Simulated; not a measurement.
Method: DFT PBE, scalar-relativistic, plane waves, PAW. All cells share a 420 eV cutoff and Γ-centred k meshes spaced at most about 0.3 Å⁻¹ (about 0.25 or finer for metals, 2π included). No spin polarisation.

Each guess is relaxed in cell and atoms at zero pressure, on a coarse mesh first where it starts far from rest and then on a converged one. The steps can't lower the symmetry of the start, but it can rise. Energies are static (0 K, no zero-point motion).

Two unrelaxed guesses for LuHf2O2:

A.

```cif
data_structure
_symmetry_space_group_name_H-M 'P6/mmm'
_symmetry_Int_Tables_number 191
_cell_length_a 4.6591
_cell_length_b 4.6591
_cell_length_c 4.9591
_cell_angle_alpha 90.000
_cell_angle_beta 90.000
_cell_angle_gamma 120.000
_cell_volume 93.22
loop_
_atom_site_label
_atom_site_type_symbol
_atom_site_symmetry_multiplicity
_atom_site_Wyckoff_symbol
_atom_site_fract_x
_atom_site_fract_y
_atom_site_fract_z
_atom_site_occupancy
Lu1 Lu 1 b 0.00000 0.00000 0.50000 1
Hf1 Hf 2 d 0.33333 0.66667 0.50000 1
O1 O 2 c 0.33333 0.66667 0.00000 1
```

B.

```cif
data_structure
_symmetry_space_group_name_H-M 'P4/mmm'
_symmetry_Int_Tables_number 123
_cell_length_a 3.9028
_cell_length_b 3.9028
_cell_length_c 5.2442
_cell_angle_alpha 90.000
_cell_angle_beta 90.000
_cell_angle_gamma 90.000
_cell_volume 79.88
loop_
_atom_site_label
_atom_site_type_symbol
_atom_site_symmetry_multiplicity
_atom_site_Wyckoff_symbol
_atom_site_fract_x
_atom_site_fract_y
_atom_site_fract_z
_atom_site_occupancy
Lu1 Lu 1 a 0.00000 0.00000 0.00000 1
Hf1 Hf 2 h 0.50000 0.50000 0.70532 1
O1 O 2 e 0.50000 0.00000 0.50000 1
```

**Question.** Which guess leads to the lower structure, and by how much?

**Answer.** B ends lower, by 0.31 eV/atom. A: P6/mmm at 18.6 Å³/atom → P6/mmm at 23.0 Å³/atom; B: P4/mmm at 16.0 Å³/atom → P4/mmm at 18.5 Å³/atom. Counting O atoms around Hf and Lu (those within 1.25 times the shortest such distance or 1.15 times the sum of covalent radii; the shortest distance is added where it is long for a bond), the end of A has Lu 12 from 3.9 Å, Hf 2 and the end of B has Lu 8 from 4.3 Å, Hf 4. End of A. Conventional cell: a = 5.776 Å, c = 3.976 Å. Around Lu lie 6 Hf at 3.34 Å; Hf has 2 O at 1.99 Å, 3 Hf at 3.34 Å and 3 Lu at 3.34 Å; O has 2 Hf at 1.99 Å. End of B. Conventional cell: a = 3.427 Å, c = 7.877 Å. Lu is surrounded by 4 Lu at 3.43 Å and 8 Hf at 3.56 Å; around Hf lie 4 O at 2.17 Å, 1 Hf at 2.67 Å, 4 Hf at 3.43 Å and 4 Lu at 3.56 Å; around O lie 4 Hf at 2.17 Å and 4 O at 2.42 Å.

Ends held by symmetry can be saddle points. Neither end is the lowest form computed: that has space group Cmmm (No. 65) and lies 0.33 eV/atom below the better end. These runs have no spin–orbit coupling, which can matter for Hf. In P4/mmm, P6/mmm an odd number of electrons in the primitive cell allows no gap without spin; a larger cell or a magnetic state could open one. A magnetic state wasn't ruled out in cells without spin, among them P4/mmm, P6/mmm. Some candidate types were left out of the draw beforehand, so a known form may be missing.
